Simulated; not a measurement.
Input and output of a single-point calculation on BAs built on the h-MgO prototype (it has left that coordination) (HSE06). The cell was relaxed with r2SCAN and then strained (xy shear, engineering strain (angle) +0.3 %), with the atoms relaxed again with r2SCAN; k points keep the names of the unstrained zone.

```yaml
crystal:
  lattice:
    - [3.3658574568, 0.0050487862, 0.0]
    - [-1.6785563513, 2.9123936701, 0.0]
    - [0.0, 0.0, 8.7445975206]
  atoms:
    - { symbol: B, position: [0.3334561512, 0.6666661101, 0.25] }
    - { symbol: B, position: [0.6665438488, 0.3333338899, 0.75] }
    - { symbol: As, position: [0.6672338645, 0.3333310415, 0.25] }
    - { symbol: As, position: [0.3327661355, 0.6666689585, 0.75] }
kpoints:
  mp_grid: { grid: [6, 6, 2] }
  band_path:
    path:
      - [0.0, 0.0, 0.0]
      - [0.5, 0.0, 0.0]
      - [0.3333333333, 0.3333333333, 0.0]
      - [0.0, 0.0, 0.5]
      - [0.5, 0.0, 0.5]
      - [0.3333333333, 0.3333333333, 0.5]
      - [0.3666666667, 0.2666666667, 0.0]
    npoints: 1
hamiltonian:
  xc: hse06
scf:
  occupations: { method: fixed }
  n_extra_bands: 5
output:
  forces: true
  stress: true
  eigenvalues: true
```

In the abridged output below, numbers in square brackets stand for lines, or ends of lines, that were taken out.
```
scf.n_extra_bands = 5 over 18 filled bands (N_el = 36.0): the run solves 23 bands
Pseudopotential: B, paw, valence charge 3, recommended cutoff 420 eV (normal)
Pseudopotential: As, paw, valence charge 15, recommended cutoff 420 eV (normal)
Functional definition: HSE06
Crystal: 4 atoms, lattice volume = 85.795 Å³
Basis set: ecut = 420 eV, 1689 PW (Γ)
[1]
Exchange kernel: α = 0.2500, screened, ω = 0.2079 Å⁻¹, Wigner–Seitz truncation, v(0) = 1043.5945 eV·Å³, q-mesh 6×6×2
hybrid outer 1: dexx = +1.158e-2 eV, tail = 9.37e-5 eV
hybrid outer 2: dexx = +2.066e-6 eV, tail = 3.54e-8 eV, Δε = 2.27e-3 eV, ΔF = 6.81e-5 eV/Å
Free energy (F): -10025.202831 eV
[2]
--- Forces (eV/Å), atoms counted from 1 ---
  atom   1  B       0.00114      0.00002      0.00000
  atom   2  B     -0.00114    -0.00002      0.00000
  atom   3  As    -0.00087    -0.00002      0.00000
  atom   4  As      0.00087      0.00002      0.00000
--- Stress (GPa, compression-positive) ---
       -0.367131      -0.330163       0.000000
       -0.330163      -0.366129       0.000000
        0.000000       0.000000       0.366046
  P = ⅓ Tr σ = -0.1224 GPa (-1.224 kbar)
--- Band table (eV; the first three rows and the last of 40) ---
[3]
```

The rows of the band table are 0: (0, 0, 0) = Γ, 1: (0, 0, -1/2) = A, 2: (0, 1/6, 0), 39: (-1/2, -1/2, -1/2) = L.

Q: Give the withheld lines. They hold the Fermi energy and the band table, the symmetry found.

A:
```
[1]
Symmetry: 4 space group operations
Space group: P21/m (ITA 11)
[2]
Fermi energy:    4.773541 eV
[3]
  k-point 0: bands = […, -0.3804, 0.8947, 2.8622, 2.8941, 2.8981, 2.9298, 8.5595, 9.5858, 9.8162, 10.3994, …]
  k-point 1: bands = […, 0.1907, 0.1907, 2.8801, 2.8801, 2.9119, 2.9119, 9.6494, 9.6494, 10.4449, 10.4449, …]
  k-point 2: bands = […, 0.1321, 0.7026, 0.7629, 1.3915, 2.1176, 2.1594, 9.0171, 9.2484, 9.4149, 11.6516, …]
  k-point 39: bands = […, -4.5618, -4.5618, 0.6024, 0.6024, 3.5826, 3.5826, 6.6503, 6.6503, 7.9762, 7.9762, …]
```
Only the leading digits can be foreseen; the rest is this run's record.

HSE06 gives an indirect gap of 1.10 eV, from k = (0.367, 0.267, 0) to H; the least direct gap is 1.13 eV at H. (Strain can split the valleys, and only one was followed off the mesh: the true gap may be a little smaller.) The mean stress, -0.1 GPa, is small, and the program warns that its thresholds are loose for a hybrid's stress.

No spin polarisation. The prototype was imposed, so other structures may be more stable.

The runs are scalar-relativistic, without spin-orbit coupling.

The meshes of the hybrids are coarse, so their gaps aren't converged to the digits shown.

The HSE06 single point behind this (4 atoms in its input) took 43 s on 4 threads (processor not recorded). The program was a development build.
